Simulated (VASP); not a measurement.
Mg2Si: relaxation of the atoms with PBE

Slab: Mg2Si, a slab with vacuum.

```
Mg Si
1.0
     4.47599    0.00000    0.00000
    -2.23799    3.87632    0.00000
     0.00000    0.00000   23.13650
Mg Si
6 3
Direct
  0.00000 0.00000 0.30255
  0.33333 0.66667 0.38153
  0.66667 0.33333 0.46051
  0.00000 0.00000 0.53949
  0.33333 0.66667 0.61847
  0.66667 0.33333 0.69745
  0.66667 0.33333 0.34204
  0.33333 0.66667 0.50000
  0.00000 0.00000 0.65796
```

The cell was built by a generator and needn't be a form met in nature.

```yaml
Program: VASP 6.6.1
Task: relaxation of the atoms
Functional: PBE
Potentials_or_basis: VASP PAW PBE potentials, release 64 (Mg, Si)
Cutoff: 520 eV
k_mesh: 7 × 7 × 1
Occupations: gaussian, width 0.03 eV
Spin: no spin polarisation
Dipole_correction: yes
Further_INCAR_settings: ALGO = Fast; EDIFF = 1e-06; IBRION = 2; EDIFFG = -0.01; NSW = 90
```

The energy gained by relaxing is 13.8 meV/atom. The ionic steps are 11, the largest force after relaxing is 0.006 eV/Å and the band gap on the k mesh is 0.62 eV, indirect (least direct gap 1.30 eV).

Forces on the atoms (eV/Å):
```
Mg   0.000  0.000  0.003
Mg   0.000  0.000 -0.003
Mg   0.000  0.000 -0.001
Mg   0.000  0.000  0.001
Mg   0.000  0.000  0.003
Mg   0.000  0.000 -0.003
Si   0.000  0.000  0.006
Si   0.000  0.000  0.000
Si   0.000  0.000 -0.006
```

Step by step:
```csv
step,energy change (eV),largest force (eV/Å),pressure (GPa)
1,0.0000,0.5454,-0.36
2,-0.0490,0.4126,-0.35
3,-0.1129,0.1867,-0.27
4,-0.1133,0.1962,-0.26
5,-0.1192,0.1020,-0.24
6,-0.1218,0.0534,-0.21
7,-0.1225,0.0327,-0.20
8,-0.1231,0.0253,-0.17
9,-0.1232,0.0291,-0.16
10,-0.1238,0.0195,-0.13
11,-0.1241,0.0064,-0.10
```

Final structure:
```yaml
crystal:
  lattice:
    - [4.47599, 0.00000, 0.00000]
    - [-2.23799, 3.87632, 0.00000]
    - [0.00000, 0.00000, 23.13650]
  atoms:
    - { symbol: Mg, position: [0.00000, 0.00000, 0.30916] }
    - { symbol: Mg, position: [0.33333, 0.66667, 0.38171] }
    - { symbol: Mg, position: [0.66667, 0.33333, 0.45946] }
    - { symbol: Mg, position: [0.00000, 0.00000, 0.54054] }
    - { symbol: Mg, position: [0.33333, 0.66667, 0.61829] }
    - { symbol: Mg, position: [0.66667, 0.33333, 0.69084] }
    - { symbol: Si, position: [0.66667, 0.33333, 0.33825] }
    - { symbol: Si, position: [0.33333, 0.66667, 0.50000] }
    - { symbol: Si, position: [0.00000, 0.00000, 0.66175] }
```

Levels at points of the mesh, in eV from the valence-band top:
```csv
k point,band 9,band 10,band 11,band 12,band 13,band 14,band 15,band 16
"(0.00, 0.00, 0.00)",-0.26,-0.26,0.00,0.00,1.30,1.65,2.04,2.15
```

Wall time 4.2 min on 2 MPI ranks on AMD EPYC 9R45 96-Core Processor (Zen 5), with other jobs on the host, peak memory 0.56 GiB a rank.
